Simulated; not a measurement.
Input

```yaml
crystal:
  lattice:
    - [2.6043897618, 0.0, 0.0]
    - [0.0, 2.6043897618, 0.0]
    - [0.0, 0.0, 3.5231698705]
  atoms:
    - { symbol: Mn, position: [0.0, 1.0, 0.0], spin: 1.91 }
    - { symbol: Mn, position: [0.5, 0.5, 0.5], spin: -1.91 }
hamiltonian:
  xc: blyp
  pseudopotentials:
    kind: paw
    paw:
      Mn: "pseudopotentials/Mn.paw"
basis:
  ecutwfc: 420
  fft_grid_basis: typed
kpoints:
  mp_grid: { grid: [20, 20, 15], shift: [0, 0, 0] }
magnetization:
  spin_polarized: true
scf:
  occupations: { method: fermi_dirac, width: 0.05 }
```

Terminal output

```
Engine: dft, x86_64-unknown-linux-gnu
Pseudopotentials: kind: paw
Pseudopotential: Mn, paw, valence charge 15, recommended cutoff 420 eV (normal) 
Functional definition: BLYP
  parameter beta = 0.0042
  parameter a = 0.04918
  parameter b = 0.132
  parameter c = 0.2533
  parameter d = 0.349
  exchange = b88_x(beta = beta)
  correlation = lyp_c(a = a, b = b, c = c, d = d)
Crystal: 2 atoms, lattice volume = 23.897 Å³
Basis set: ecut = 420 eV, 487 PW (Γ), exchange–correlation on 36×36×48 points (8 copies of the dense FFT grid, shifted against one another)
Bands: 21, of which v1, the nominal top of the filled ones, is band 15 counted from 1 (14 counted from 0)
Symmetry: 16 space group operations
Space group: P4/mmm (ITA 123), of the structure as read, at distance tolerance 2.9e-5 Å
Magnetic group: BNS 123.350 (UNI 1010), of the structure as read, at distance tolerance 2.9e-5 Å
k-points: 528 of 6000
Non-local potential: Mn, projectors of the file, l = 0: 3, l = 1: 2, l = 2: 3, l = 3: 1
PAW form: soft (Blöchl's): semilocal exchange-correlation on the pseudo side does not see the compensation charge
PAW frozen core: Mn, regenerated for the run's functional, and the local potential with it (the file was generated under x = pbe(κ = 0.804, μ = 0.2195149727645171), c = pbe(β = 0.06672455060314922))
PAW one-centre angular grid: Mn, 590 points (default); XC on 64 Gauss nodes
Initial density: superposition of atomic densities (chi_scale 0.1, normalization cell)
Starting moments: Σ|m| = 3.82 μB on 2 of 2 sites
Starting magnetic order: antiferromagnet; a translation exchanges its spin sublattices: spin-degenerate at every k-point
Initial wavefunctions: pseudopotential atomic-orbital guess
Functional: x = b88, c = lyp
SCF iter   1: F=—  HF=-7812.688501 eV  |F-HF|=—  |Δ(HF+E_count)|=         —  Δρ=1.03e-1 (↑1.03e-1 ↓1.03e-1)  dr2=3.13e0  dr2_m=1.35e0  M=0.000 μB ∫|m|=2.170 μB  β_m=0.30  ethr=3.10e-3  ⟨swp⟩=3.5  Hψ=39930  notcnv=0
Mixer restart at iter 1: flushing history
SCF iter   2: F=—  HF=-7810.999597 eV  |F-HF|=—  |Δ(HF+E_count)|=    1.69e0  Δρ=2.51e-2 (↑2.51e-2 ↓2.51e-2)  dr2=2.93e-1  dr2_m=5.37e-2  M=0.000 μB ∫|m|=3.349 μB  β_m=0.31  ethr=3.10e-3  ⟨swp⟩=3.0  Hψ=23098  notcnv=0  defer=177
SCF iter   3: F=—  HF=-7811.278117 eV  |F-HF|=—  |Δ(HF+E_count)|=   2.79e-1  Δρ=4.20e-2 (↑4.20e-2 ↓4.20e-2)  dr2=4.06e-2  dr2_m=3.58e-1  M=0.000 μB ∫|m|=3.916 μB  β_m=0.59  ethr=9.77e-4  ⟨swp⟩=2.0  Hψ=17254  notcnv=0  defer=177
SCF iter   4: F=—  HF=-7811.963791 eV  |F-HF|=—  |Δ(HF+E_count)|=   6.86e-1  Δρ=1.87e-2 (↑1.87e-2 ↓1.87e-2)  dr2=3.73e-2  dr2_m=6.49e-2  M=0.000 μB ∫|m|=4.019 μB  β_m=0.80  ethr=1.35e-4  ⟨swp⟩=3.0  Hψ=25972  notcnv=0  defer=172
SCF iter   5: F=—  HF=-7812.129840 eV  |F-HF|=—  |Δ(HF+E_count)|=   1.66e-1  Δρ=4.92e-3 (↑4.92e-3 ↓4.92e-3)  dr2=1.10e-2  dr2_m=1.56e-3  M=0.000 μB ∫|m|=4.047 μB  β_m=0.73  ethr=1.24e-4  ⟨swp⟩=2.7  Hψ=19567  notcnv=0  defer=117
SCF iter   6: F=—  HF=-7812.125073 eV  |F-HF|=—  |Δ(HF+E_count)|=   4.77e-3  Δρ=1.16e-3 (↑1.16e-3 ↓1.16e-3)  dr2=2.45e-5  dr2_m=2.75e-4  M=0.000 μB ∫|m|=3.984 μB  β_m=0.76  ethr=3.66e-5  ⟨swp⟩=2.2  Hψ=18050  notcnv=0  defer=99
SCF iter   7: F=—  HF=-7812.126115 eV  |F-HF|=—  |Δ(HF+E_count)|=   1.04e-3  Δρ=1.43e-4 (↑1.43e-4 ↓1.43e-4)  dr2=4.46e-6  dr2_m=1.66e-6  M=0.000 μB ∫|m|=3.990 μB  β_m=0.88  ethr=8.16e-8  ⟨swp⟩=2.4  Hψ=20681  notcnv=0  defer=98
SCF iter   8: F=—  HF=-7812.126120 eV  |F-HF|=—  |Δ(HF+E_count)|=   5.33e-6  Δρ=6.15e-5 (↑6.15e-5 ↓6.15e-5)  dr2=3.80e-7  dr2_m=6.59e-7  M=0.000 μB ∫|m|=3.991 μB  β_m=0.85  ethr=1.49e-8  ⟨swp⟩=2.0  Hψ=14781  notcnv=0  defer=98
SCF iter   9: F=—  HF=-7812.126120 eV  |F-HF|=—  |Δ(HF+E_count)|=   9.10e-8  Δρ=3.55e-5 (↑3.55e-5 ↓3.55e-5)  dr2=3.62e-8  dr2_m=2.63e-7  M=0.000 μB ∫|m|=3.991 μB  β_m=0.93  ethr=1.27e-9  ⟨swp⟩=2.4  Hψ=16631  notcnv=0  defer=98
SCF iter  10: F=—  HF=-7812.126120 eV  |F-HF|=—  |Δ(HF+E_count)|=   2.52e-9  Δρ=4.00e-6 (↑4.00e-6 ↓4.00e-6)  dr2=8.95e-9  dr2_m=5.90e-10  M=0.000 μB ∫|m|=3.991 μB  β_m=0.96  ethr=1.21e-10  ⟨swp⟩=2.1  Hψ=18673  notcnv=0  defer=98
SCF iter  11: F=-7812.126120 eV  HF=-7812.126120 eV  |F-HF|=1.75e-9  |Δ(HF+E_count)|=   2.66e-9  Δρ=1.85e-6 (↑1.85e-6 ↓1.85e-6)  dr2=2.32e-9  dr2_m=1.21e-11  M=0.000 μB ∫|m|=3.991 μB  ethr=2.98e-11  ⟨swp⟩=1.2  Hψ=27035  notcnv=0
SCF 1 converged in 11 iterations: F = -7812.126120 eV  dr2 = 2.32e-9
SCF converged after 11 iterations
Magnetization: 0.0000 μB (15.0000 up, 15.0000 down)
Absolute magnetization: 3.9906 μB (∫|ρ↑−ρ↓|, with the PAW one-centre terms)
Spin contamination: 1.3943 ħ² per cell (⟨S²⟩ above its minimum at these occupations)
Per-site moments (μB) at R_I (Å): [(1.9076868456668095, 1.05123619939402), (-1.9076868456668095, 1.05123619939402)]
Free energy (F): -7812.126120 eV
Harris-Foulkes:  -7812.126120 eV  (|F-HF|=1.75e-9)
Internal energy: -7812.104937 eV  (E = F + TS)
E sigma→0 (E₀):  -7812.115528 eV
Entropy (-TS):   -0.021183 eV (-10.592 meV/atom)
Fermi energy:    18.485252 eV
--- Per-component energies (eV) ---
  E_band       = -363.224038
  E_kinetic    = 612.313918
  E_local      = -3360.340534  (includes V_loc(G=0)·N_el)
  E_nonlocal   = 477.473985
  E_hartree    = 1392.908755
  E_xc         = -225.661231
  E_vxc        = -288.351290  (∫ρ·V_xc dr)
  E_paw        = -2615.662866  (= ΣΔE_a)
  E_vpaw       = -590.133966  (= ΣTr[D̂ρ^β])
  E_aug_tail   = -0.000019  (compensation charges beyond the density's cutoff)
  E_ewald      = -4093.161709
  E_core_change = 0.024765  (= ΣΔE_core)
  E_smearing   = -0.021183  (= −TS)
  E_closure    = 0.000000  (closes the sum)
  Σ components = -7812.126120   (vs F -7812.126120, Δ=0.00e0)
```

Command:

```sh
dft run input.yaml --threads 2 --pin off --max-ram 5120MiB --backend cpu --events-out ev --progress --plain --runs-dir out
```

On 2 threads of Intel(R) Xeon(R) 6975P-C (Granite Rapids) (shared host) this took about 8.6 s of wall time and 16 s of CPU time.
